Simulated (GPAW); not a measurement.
A calculation with GPAW 26.7.0 of AgAu (native input, Cartesian positions):

Contents of run.py:

```python
from ase.io import read
from gpaw import PW
from gpaw.dft import DFT

atoms = read('AgAu.xyz')

dft = DFT(atoms,
          mode=PW(600),
          xc='PBE',
          kpts={'size': (9, 9, 6), 'gamma': True},
          occupations={'name': 'fermi-dirac', 'width': 0.05},
          nbands=27,
          convergence={'density': 1e-05, 'energy': 1e-05},
          maxiter=150,
          txt='gpaw.txt')
print(f'Energy: {dft.calculate_energy():.6f} eV')
print('Forces (eV/A):')
print(dft.calculate_forces().round(4))
print('Stress (eV/A^3):', dft.calculate_stress().round(6))
dft.write_gpw_file('gs.gpw')
```

File AgAu.xyz:

```xyz
2
Lattice="2.9180000000 0.0000000000 0.0000000000 0.0000000000 2.9180000000 0.0000000000 0.0000000000 0.0000000000 4.1895200000" Properties=species:S:1:pos:R:3 pbc="T T T"
Ag     0.0000000000      0.0000000000      0.0000000000
Au     1.4590000000      1.4590000000      2.0947600000
```

Potentials or basis: GPAW PAW data sets (gpaw-data 1.2.1), pw.

Command:

```bash
$ OMP_NUM_THREADS=1 python run.py
```

The cell was built by a generator and needn't be a form met in nature.

Task: Write the same calculation in another form: ASE script, structure typed inline.

Result: As run:

Contents of run.py:

```python
from ase import Atoms
from ase.dft.bandgap import bandgap
from ase.io import write
from ase.units import GPa
from gpaw import GPAW, PW

atoms = Atoms(['Ag', 'Au'],
              cell=[[2.918, 0.0, 0.0],
                    [0.0, 2.918, 0.0],
                    [0.0, 0.0, 4.18952]],
              scaled_positions=[[0.0, 0.0, 0.0],
                                [0.5, 0.5, 0.5]],
              pbc=True)

calc = GPAW(mode=PW(600),
            xc='PBE',
            kpts={'size': (9, 9, 6), 'gamma': True},
            occupations={'name': 'fermi-dirac', 'width': 0.05},
            nbands=27,
            convergence={'density': 1e-05, 'energy': 1e-05},
            maxiter=150,
            txt='gpaw.txt')
atoms.calc = calc
energy = atoms.get_potential_energy()
forces = atoms.get_forces()
stress = atoms.get_stress()
calc.write('gs.gpw')
write('result.traj', atoms)
print(f'Energy: {energy:.6f} eV')
print('Forces (eV/A):')
print(forces.round(4))
print('Stress (GPa):', (stress / GPa).round(3))
print('Fermi level:', round(calc.get_fermi_level(), 4), 'eV')
print(f'Gap: {bandgap(calc)[0]:.4f} eV, direct: {bandgap(calc, direct=True)[0]:.4f} eV')
```

Potentials or basis: GPAW PAW data sets (gpaw-data 1.2.1), pw.

Run with:

```bash
$ OMP_NUM_THREADS=1 python run.py
```

Both were run:

|  | native input, Cartesian positions | ASE script, structure typed inline |
| --- | --- | --- |
| Pressure | 0.8 GPa | 0.8 GPa |
| Band gap on the k mesh | none (metal or under the smearing width) | none (metal or under the smearing width) |

Keys that steer only the numerical path or the files written may differ.

Caveat: with these Cu and Au data sets, volumes or pressures lay over 1.5 % or 2 GPa off other programs in two to four cells of ten.

Cost: of two timed runs behind this (PBE single point; inputs of 2 atoms), the shorter took 30 s of wall time and the longer 31 s, on one thread of Arm Neoverse V2. The hosts were shared with other jobs, which can slow a run.
